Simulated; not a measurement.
Runs of the program on WC. Symmetry: Cmmm, No. 65, orthorhombic system. Conventional cell: a = 3.281 Å, b = 4.236 Å, c = 4.309 Å, α = 90.00°, β = 90.00°, γ = 90.00°. Around W (site symmetry mmm) lie 4 W at 2.68 Å and 8 C at 2.71 to 3.02 Å. C (site symmetry mmm) is surrounded by 4 C at 2.68 Å and 8 W at 2.71 to 3.02 Å. The cell was built by a generator and needn't be a form met in nature.

| task | level | cell | smearing | gap on the mesh (eV) | pressure (GPa) | relaxed volume (Å³/atom) |
| --- | --- | --- | --- | --- | --- | --- |
| relaxation of cell and atoms | BLYP+D3(BJ) | relaxed | fermi-dirac 0.05 eV | none | 0.0 | (a) |
| single point | PBE | as given | gaussian 0.03 eV | none | -32.2 | - |
| single point | PBE | as given | gaussian 0.029 eV | none | -32.2 | - |
| relaxation of cell and atoms | BLYP+D4 | relaxed | fermi-dirac 0.05 eV | none | 0.0 | 11.88 |

Alike in all rows: potentials or basis built-in PAW; no spin polarisation; k mesh 10 × 10 × 6; cutoff (eV) 420.

Estimate the missing entries.

(a) 11.66.

Caveats: the volume moved by over 15 % (some runs); the plane-wave basis is chosen anew once the cell has moved, so the energies of steps on either side of that aren't comparable (some runs); pairwise dispersion overbinds metals, which lowers pressure and volume (some runs); the PAW data sets come from PBE, with cores solved anew for the run's functional, which leaves a small shift of forces and pressure (some runs); the pressure on the cell as given is tens of GPa (some runs).

A k mesh can miss the band edges, and the runs leave out spin-orbit coupling on W.

A gap of «none» marks a metal or a gap under the smearing width.

Wall-clock times with 2 atoms in the input: PBE single point (2 runs), 0.92 to 0.93 s each; BLYP+D3(BJ) cell relaxation, 14 s; BLYP+D4 cell relaxation, 16 s. They ran on 2 threads of Intel Xeon 6975P-C (Granite Rapids). Launch command: `dft run input.yaml --threads 2 --pin off --max-ram 5632MiB --backend cpu --events-out ev --progress --plain --runs-dir out`. This isn't a like-for-like benchmark. The hosts were shared with other jobs. The program was a development build.
